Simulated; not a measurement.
Relaxing sodium (diamond)

Computed with an electronic-structure code, DFT, LDA (PW92), plane waves (420 eV) with PAW, scalar-relativistic. (PAW data from PBE, frozen cores regenerated.)

k-point mesh 8×8×8, Fermi-Dirac smearing 0.1 eV, no spin polarisation. Cell and atoms relax.

Starting structure:

```yaml
crystal:
  lattice:
    - [0.0, 3.7061924832, 3.7061924832]
    - [3.7061924832, 0.0, 3.7061924832]
    - [3.7061924832, 3.7061924832, 0.0]
  atoms:
    - { symbol: Na, position: [0.125, 0.125, 0.125] }
    - { symbol: Na, position: [0.875, 0.875, 0.875] }
hamiltonian:
  xc: lda
  pseudopotentials:
    kind: paw
    paw:
      Na: "pseudopotentials/Na.paw"
basis:
  ecutwfc: 420
  fft_grid_basis: typed
kpoints:
  mp_grid: { grid: [8, 8, 8], shift: [0, 0, 0] }
magnetization:
  spin_polarized: false
scf:
  occupations: { method: fermi_dirac, width: 0.1 }
relax:
  max_steps: 60
  f_tol: 0.01
  cell: {}
output:
  write_density: true
  write_potential: true
  elf: true
  volumetric_format: npy
```

Problem. The pressure at the start is -0.2 GPa. By how much does the volume change?

Solution. From 50.91 to 48.29 Å³ per atom, -5.1 %. The final cell has a = 7.283 Å.

Problem. How much energy does the relaxation gain?

Solution. 1.3 meV per atom.

Path of the relaxation (the plane waves are chosen anew near the end, which can shift the energy a little):

| step | E − E(final) (meV/atom) | V (Å³/atom) | P (GPa) | max force (eV/Å) |
| --- | --- | --- | --- | --- |
| 0 | 1.28 | 50.908 | -0.16 | 0.000 |
| 1 | 0.97 | 50.578 | -0.14 | 0.000 |
| 2 | -0.01 | 48.286 | 0.01 | 0.000 |
| 3 | 0.00 | 48.286 | 0.01 | 0.000 |

The run behind this (2 atoms in its input) took 3.3 s on 2 threads (processor not recorded). The program was a development build.
